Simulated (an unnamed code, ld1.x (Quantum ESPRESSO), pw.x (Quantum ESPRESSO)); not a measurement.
**From atom to crystal: TM potential for Pt (Z = 78)**

platinum (Pt), norm-conserving Troullier–Martins (Kleinman–Bylander form), made with ld1.x (Quantum ESPRESSO) 7.5 (PBE, scalar-relativistic). Core [Xe] 4f14, reference 5d9 6s1 6p0. Waves: 6p (bound, empty): rc 4.90 bohr; 5d (bound): rc 1.55 bohr; 5f channel at -0.1 Ry: rc 3.65 bohr; 6s (bound): rc 1.75 bohr. Local part: the s channel. Core correction: a·sin(br)/r model core inside 1.25 bohr.

Atomic tests: cutoffs needed: 40 Ry and 70 Ry (the cutoffs (Ry, on a coarse ladder) from which the occupation-weighted sum of valence levels, in a spherical-Bessel basis at the reference potential, stays within 10 and 1 mRy of its value at 400 Ry); ghost test: no extra level below or beside the all-electron valence levels (p, d, f, s tested) (spherical-Bessel basis up to 400 Ry, 20 bohr box); configuration tests: 1 of 7 tests not solved or not reliable.

Crystal test: bcc Pt in pw.x 7.5, no spin, 15³ k-points, Fermi–Dirac smearing 0.01 Ry, cutoffs 85/340 Ry. The reference is all-electron LAPW (unnamed code) with the same functional, mesh and smearing; V0 and B0 come from Birch–Murnaghan fits to the pressures at five volumes. Errors are pseudo minus all-electron; Δ is the rms difference of the E(V) curves that follow from these fits, minima aligned, over ±6 % about the mean V0. Mesh and smearing are coarse, so the numbers serve the comparison and aren't converged zero-temperature values; the lattice is a test structure that the element need not adopt.

```tsv
V (Å³/atom)	P all-electron (GPa)	P pseudo (GPa)
15.066	13.63	27.74
15.463	6.17	18.68
15.859	-0.19	10.89
16.255	-5.60	4.24
16.652	-10.19	-1.49
```

All-electron: a0 = 3.165 Å (V0 = 15.85 Å³/atom), B0 = 235.3 GPa.

Pseudopotential: mean pressure error (GPa): +11.25; a0 (Å): 3.210; a0 error (%): +1.44; B0 error (%): -2.1; Δ (meV/atom): 35.8. The largest radius (4.90 bohr) exceeds half the bond length (2.59 bohr), so the spheres overlap, which is one possible source of error among others. This is a poor potential for the solid. Atomic configuration tests: 1 of 7 tests not solved or not reliable.

Task: At the middle volume, how do free energy and pressure move when the wave cutoff is lowered (ecutrho kept at four times it)?

Result:

| cutoff (Ry) | shift of F (meV/atom) | shift of P (GPa) |
| --- | --- | --- |
| 38 | +208.1 | -15.47 |
| 51 | +40.1 | -0.17 |
| 68 | +12.8 | -0.90 |

The run at the middle volume (120 k-points, 7 iterations) took about 12 s on one core of a shared host (AMD EPYC 9R45 96-Core Processor, 96 threads, 376 GiB, load 45).
